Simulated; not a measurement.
An ordered 8-atom cell of B₄Sb₃P on the zincblende lattice (P-4m2), relaxed with r2SCAN. Space group P-4m2 (No. 115), tetragonal; a = 3.583 Å, c = 10.187 Å in the conventional setting, 16.34 Å³ an atom. Around P lie 4 B at 2.08 Å; around B lie 2 P at 2.08 Å and 2 Sb at 2.25 Å; around Sb lie 4 B at 2.23–2.25 Å; around B lie 4 Sb at 2.23–2.24 Å; around Sb lie 4 B at 2.24 Å.

```yaml
crystal:
  lattice:
    - [3.58256, 0.00000, 0.00000]
    - [0.00000, 3.58256, 0.00000]
    - [0.00000, 0.00000, 10.18727]
  atoms:
    - { symbol: P, position: [0.00000, 0.00000, 0.00000] }
    - { symbol: B, position: [0.00000, 0.50000, 0.89609] }
    - { symbol: Sb, position: [0.50000, 0.50000, 0.76238] }
    - { symbol: B, position: [0.50000, 0.00000, 0.63131] }
    - { symbol: Sb, position: [0.00000, 0.00000, 0.50000] }
    - { symbol: B, position: [0.00000, 0.50000, 0.36869] }
    - { symbol: Sb, position: [0.50000, 0.50000, 0.23762] }
    - { symbol: B, position: [0.50000, 0.00000, 0.10391] }
```

The questions ask for values computed with a PAW code on this geometry. All values are calculated for a non-magnetic cell, which may be hypothetical.

Given (8×8×4 mesh): With PBE the valence top lies at Γ and the conduction bottom at Z, 0.21 eV higher; the smallest vertical gap, at Γ, is 0.26 eV.

**Question.** Estimate the gap with PBE+SOC on 8×8×4.

**Answer.** PBE+SOC gives an indirect gap of 0.12 eV, from Γ to Z; the least direct gap is 0.17 eV at Γ. The gap differs by -0.09 eV from PBE's.

**Question.** How does the gap change from PBE to r2SCAN (8×8×4)?

**Answer.** r2SCAN gives an indirect gap of 0.28 eV, from Γ to Z; the least direct gap is 0.33 eV at Γ. The gap differs by +0.07 eV from PBE's.

**Question.** How does the gap change from PBE to HSE06 (4×4×2)?

**Answer.** With HSE06 the valence top lies at Γ and the conduction bottom at Z, 0.82 eV higher; the smallest vertical gap, at Γ, is 0.85 eV. The gap differs by +0.61 eV from PBE's.

Only the levels marked +SOC include spin-orbit coupling.

Gaps or overlaps of about a tenth of an eV are at the limit of these meshes: between the points read a gap can be smaller or closed.

The meshes of the hybrids are coarse, so their gaps aren't converged to the digits shown.

Small gaps with spin-orbit coupling can be splittings of inverted bands, not the fundamental gap; semilocal functionals often invert bands that the real crystal keeps in order.

Cost: 6 timed runs behind this (inputs of 8 atoms) took 19 s to 3.4 min of wall time each (median 43 s), on 4 threads of Intel Xeon at 2.5 GHz (Skylake/Cascade Lake). Among them: PBE band structure, 19 s; r2SCAN single point, 28 s; PBE relaxation, 32 s; r2SCAN relaxation, 53 s; HSE06 single point, 3.4 min. Launch command: `dft run input.yaml --threads 4 --pin off --max-ram 6451MiB --backend cpu --events-out ev --progress --plain --runs-dir out`. Each time covers all that its run computed. The hosts were shared, and the program was a development build.
